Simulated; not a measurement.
# Ca3As2: from a guess to a relaxed structure

The calculation used DFT PBE, scalar-relativistic, plane waves, PAW. Cutoff 420 eV, Gaussian smearing, Γ-centred meshes. Cell and atoms relax first on a coarse mesh, the cell is then made exact in the group found at 0.06 to 0.08 Å, and last on a converged mesh; the steps can't lower the symmetry of their start. No spin polarisation.

Recipe of this trial structure of Ca3As2: species swapped into a database cell of Ho3Pd2 (P4/mbm, No. 127), with Ca on the Ho sites and As on the Pd sites. Lengths were set from tabulated atomic sizes, so they are only a guess.

```
CELL_PARAMETERS angstrom
8.05152 0.00000 0.00000
0.00000 8.05152 0.00000
0.00000 0.00000 4.16614
ATOMIC_POSITIONS crystal
Ca 0.66418 0.83582 0.50000
Ca 0.83582 0.33582 0.50000
Ca 0.33582 0.16418 0.50000
Ca 0.16418 0.66418 0.50000
Ca 0.50000 0.50000 0.00000
Ca 0.00000 0.00000 0.00000
As 0.63399 0.13399 0.00000
As 0.86601 0.63399 0.00000
As 0.13399 0.36601 0.00000
As 0.36601 0.86601 0.00000
```

The zero of energy is the elements' standard structures at the same level; no fitted shifts are applied.

**Question.** What does it relax into?

**Answer.** The symmetry stays P4/mbm (No. 127). The volume per atom shrinks by 1.9 %, from 27.0 to 26.5 Å³. The shortest distance goes from 3.05 Å (As–As) to 2.99 Å (Ca–As). Conventional cell: a = 8.134 Å, c = 4.006 Å. Ca on a site of symmetry m2m is surrounded by 2 As at 2.99 Å, 1 Ca at 3.18 Å and 4 As at 3.21 Å; around Ca on a site of symmetry 4/m lie 4 As at 3.02 Å; As is surrounded by 4 Ca at 2.99–3.02 Å and 4 Ca at 3.21 Å.

```yaml
crystal:
  lattice:
    - [8.13384, 0.00000, 0.00000]
    - [0.00000, 8.13384, 0.00000]
    - [0.00000, 0.00000, 4.00630]
  atoms:
    - { symbol: Ca, position: [0.63823, 0.86177, 0.50000] }
    - { symbol: Ca, position: [0.86177, 0.36177, 0.50000] }
    - { symbol: Ca, position: [0.36177, 0.13823, 0.50000] }
    - { symbol: Ca, position: [0.13823, 0.63823, 0.50000] }
    - { symbol: Ca, position: [0.50000, 0.50000, 0.00000] }
    - { symbol: Ca, position: [0.00000, 0.00000, 0.00000] }
    - { symbol: As, position: [0.66904, 0.16904, 0.00000] }
    - { symbol: As, position: [0.83096, 0.66904, 0.00000] }
    - { symbol: As, position: [0.16904, 0.33096, 0.00000] }
    - { symbol: As, position: [0.33096, 0.83096, 0.00000] }
```

**Question.** How does it come out in energy, and is it a metal?

**Answer.**

| Property | Result |
| --- | --- |
| Energy over the elements | −1.02 eV/atom |
| Gap on the 4×4×8 mesh of the 10-atom cell | 0 eV (the bands overlap slightly) |

The last run used Gaussian smearing of 0.10 eV. The zero gap may come from the functional, which often closes small gaps, or the cell may be a true semimetal. The reference form of As is held partly by dispersion forces, which this level lacks. Symmetry constrained the relaxation, so the result can be a saddle point. Another cell of the same search, in P-3m1, lies 133 meV/atom lower, so this cell isn't the stable form at this level.

Run times: 3 of the runs behind this (PBE cell relaxation; inputs of 5 to 10 atoms) took 3.5 to 12 min of wall time each, on one thread of Intel Xeon at 2.5 GHz (Skylake/Cascade Lake). Launch command: `dft run input.yaml --threads 1 --pin off --max-ram 2560MiB --backend cpu --events-out ev --progress --plain --runs-dir out`. The hosts were shared, so the times are rough. The program was a development build.
